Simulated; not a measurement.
This trial cell of ScAlN₂ was written down by chemical analogy (I4_1/amd, No. 141). Its size is a guess.

```
CELL_PARAMETERS angstrom
-2.26156 2.26156 4.57510
2.26156 -2.26156 4.57510
2.26156 2.26156 -4.57510
ATOMIC_POSITIONS crystal
Sc 0.75000 0.25000 0.50000
Sc 0.00000 0.00000 0.00000
Al 0.25000 0.75000 0.50000
Al 0.50000 0.50000 0.00000
N 0.49000 0.99000 0.50000
N 0.01000 0.51000 0.50000
N 0.26000 0.26000 0.00000
N 0.74000 0.74000 0.00000
```

Level of theory: DFT PBE, scalar-relativistic, plane waves, PAW. Cutoff 420 eV, Gaussian smearing, Γ-centred meshes. Cell and atoms relax first on a coarse mesh, the cell is then made exact in the group found at 0.06 to 0.08 Å, and last on a converged mesh; the steps can't lower the symmetry of their start. No spin polarisation.

A guess keeps its type if space group and coordination stay and the shape of the cell changes little (axis ratios within about 15 %, angles within 6°); the volume may change.

Question: Does this structure survive the relaxation?

Answer: It keeps its type. The symmetry stays I4_1/amd (No. 141). The volume per atom shrinks by 13.4 %, from 11.7 to 10.1 Å³. The shortest distance goes from 2.20 Å (Al–N) to 2.00 Å (Al–N). The ratio c/a of the conventional cell changes by a factor of 0.94. Counting neighbours within 15 % of an atom's shortest distance, the start has Al 6, N 6, Sc 6 and the end Al 6, N 6, Sc 6.

Formation energies are uncorrected and refer to the elements' standard structures at the same level (N₂ as a molecule).

Question: At what energy does it end?

Answer: −1.422 eV/atom.

The last run used a 10×10×10 mesh for its 8-atom cell and Gaussian smearing of 0.02 eV. A structure relaxed within its symmetry needn't be a true minimum. Another cell of the same search, in Pna2_1, lies 53 meV/atom lower, so this cell isn't the stable form at this level.

Cost: 3 of the runs behind this (PBE cell relaxation; inputs of 8 to 16 atoms) took 8 to 84 s of wall time each, on one thread of Intel Xeon 6975P-C (Granite Rapids). Launch command: `dft run input.yaml --threads 1 --pin off --max-ram 2560MiB --backend cpu --events-out ev --progress --plain --runs-dir out`. The hosts were shared, so the times are rough. The program was a development build.
